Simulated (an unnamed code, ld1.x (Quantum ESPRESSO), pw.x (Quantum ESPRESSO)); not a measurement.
**molybdenum (Mo): does the TM potential hold in the solid?**

- Element: molybdenum (Mo)
- Generator: ld1.x (Quantum ESPRESSO) 7.5
- Type: norm-conserving Troullier–Martins (Kleinman–Bylander form)
- Functional: PBEsol
- Relativity: scalar-relativistic
- Frozen core: [Kr]
- Valence charge: 6
- Reference configuration: 4d5 5s1 5p0
- Partial waves: 5p (bound, empty): rc 3.00 bohr; 4d (bound): rc 1.85 bohr; 5s (bound): rc 2.20 bohr
- Local potential: the s channel
- Core correction: Bessel-smoothed model core inside 1.25 bohr

Atomic tests: cutoffs needed: 40 Ry and 50 Ry (the cutoffs (Ry, on a coarse ladder) from which the occupation-weighted sum of valence levels, in a spherical-Bessel basis at the reference potential, stays within 10 and 1 mRy of its value at 400 Ry); ghost test: no extra level below or beside the all-electron valence levels (p, d, s, f tested) (spherical-Bessel basis up to 400 Ry, 20 bohr box); largest excitation error: -652 meV (all-electron minus pseudo) for 4d3 5s0 5p0, out of 7 test configurations.

Crystal test: fcc Mo in pw.x 7.5, no spin, 14³ k-points, Fermi–Dirac smearing 0.01 Ry, cutoffs 60/240 Ry. The reference is all-electron LAPW (unnamed code) with the same functional, mesh and smearing; V0 and B0 come from Birch–Murnaghan fits to the pressures at five volumes. Errors are pseudo minus all-electron; Δ is the rms difference of the E(V) curves that follow from these fits, minima aligned, over ±6 % about the mean V0. Mesh and smearing are coarse, so the numbers serve the comparison and aren't converged zero-temperature values; the lattice is a test structure that the element need not adopt.

```
V (Å³/atom)  P all-electron (GPa)  P pseudo (GPa)
     14.770                 14.63           26.69
     15.158                  6.95           17.79
     15.547                  0.18            9.95
     15.936                 -5.80            3.04
     16.324                -11.08           -3.05
```

All-electron: a0 = 3.963 Å (V0 = 15.56 Å³/atom), B0 = 253.7 GPa.

Pseudopotential: mean pressure error (GPa): +9.91; a0 (Å): 4.010; a0 error (%): +1.20; B0 error (%): -0.2; Δ (meV/atom): 31.6. The largest radius (3.00 bohr) exceeds half the bond length (2.65 bohr), so the spheres overlap, which is one possible source of error among others. This is a poor potential for the solid.

**Question.** At the middle volume, how do free energy and pressure move when the wave cutoff is lowered (ecutrho kept at four times it)?

**Answer.**

```json
{"cutoff (Ry)": "27", "shift of F (meV/atom)": "+1620.3", "shift of P (GPa)": "-64.00"}
{"cutoff (Ry)": "36", "shift of F (meV/atom)": "+215.6", "shift of P (GPa)": "-13.69"}
{"cutoff (Ry)": "48", "shift of F (meV/atom)": "+4.7", "shift of P (GPa)": "-0.58"}
```

Input at the middle volume:

```
&control
  calculation='scf', prefix='x', pseudo_dir='./', outdir='./tmp', tstress=.true., disk_io='none'
/
&system
  ibrav=0, nat=1, ntyp=1, ecutwfc=60, ecutrho=240, nbnd=10,
  occupations='smearing', smearing='fd', degauss=0.01
/
&electrons
  conv_thr=1e-09, mixing_beta=0.4, electron_maxstep=70
/
ATOMIC_SPECIES
Mo 1.0 Mo.UPF
CELL_PARAMETERS angstrom
  0.00000000 1.98094401 1.98094401
  1.98094401 0.00000000 1.98094401
  1.98094401 1.98094401 0.00000000
ATOMIC_POSITIONS crystal
Mo 0.0000 0.0000 0.0000
K_POINTS automatic
14 14 14 0 0 0
```

```bash
pw.x < Mo.scf.in > Mo.scf.out
```

Lines of the output:

```
Message from routine setup:
     using ibrav=0 with symmetry is DISCOURAGED, use correct ibrav instead
     lattice parameter (alat)  =       5.2940  a.u.
     unit-cell volume          =     104.9164 (a.u.)^3
     number of electrons       =         6.00
     number of Kohn-Sham states=           10
     kinetic-energy cutoff     =      60.0000  Ry
     charge density cutoff     =     240.0000  Ry
     scf convergence threshold =      1.0E-09
     Exchange-correlation= PBESOL
     number of k points=   104  Fermi-Dirac smearing, width (Ry)=  0.0100
     iteration #  1     ecut=    60.00 Ry     beta= 0.40
     total energy              =     -34.13105279 Ry
     estimated scf accuracy    <       0.10457773 Ry
     iteration #  2     ecut=    60.00 Ry     beta= 0.40
     total energy              =     -34.13180626 Ry
     estimated scf accuracy    <       0.01240188 Ry
     iteration #  3     ecut=    60.00 Ry     beta= 0.40
     total energy              =     -34.13431836 Ry
     estimated scf accuracy    <       0.00016662 Ry
     iteration #  4     ecut=    60.00 Ry     beta= 0.40
     total energy              =     -34.13433410 Ry
     estimated scf accuracy    <       0.00006195 Ry
     iteration #  5     ecut=    60.00 Ry     beta= 0.40
     total energy              =     -34.13434806 Ry
     estimated scf accuracy    <       0.00000170 Ry
     iteration #  6     ecut=    60.00 Ry     beta= 0.40
     total energy              =     -34.13434830 Ry
     estimated scf accuracy    <       0.00000011 Ry
     iteration #  7     ecut=    60.00 Ry     beta= 0.40
     the Fermi energy is    13.7620 ev
!    total energy              =     -34.13434833 Ry
     estimated scf accuracy    <          4.5E-10 Ry
     smearing contrib. (-TS)   =      -0.00535877 Ry
     The total energy is F=E-TS. E is the sum of the following terms:
     one-electron contribution =      11.30127472 Ry
     hartree contribution      =       0.42893709 Ry
     xc contribution           =     -23.81330747 Ry
     ewald contribution        =     -22.04589389 Ry
     convergence has been achieved in   7 iterations
          total   stress  (Ry/bohr**3)                   (kbar)     P=       99.54
     Message from routine punch:
     Nothing written, as per user request (disk_io='none')
```

The run at the middle volume (104 k-points, 7 iterations) took about 8.4 s on one core of a shared host (Neoverse-V2, 96 threads, 742 GiB, load 34).
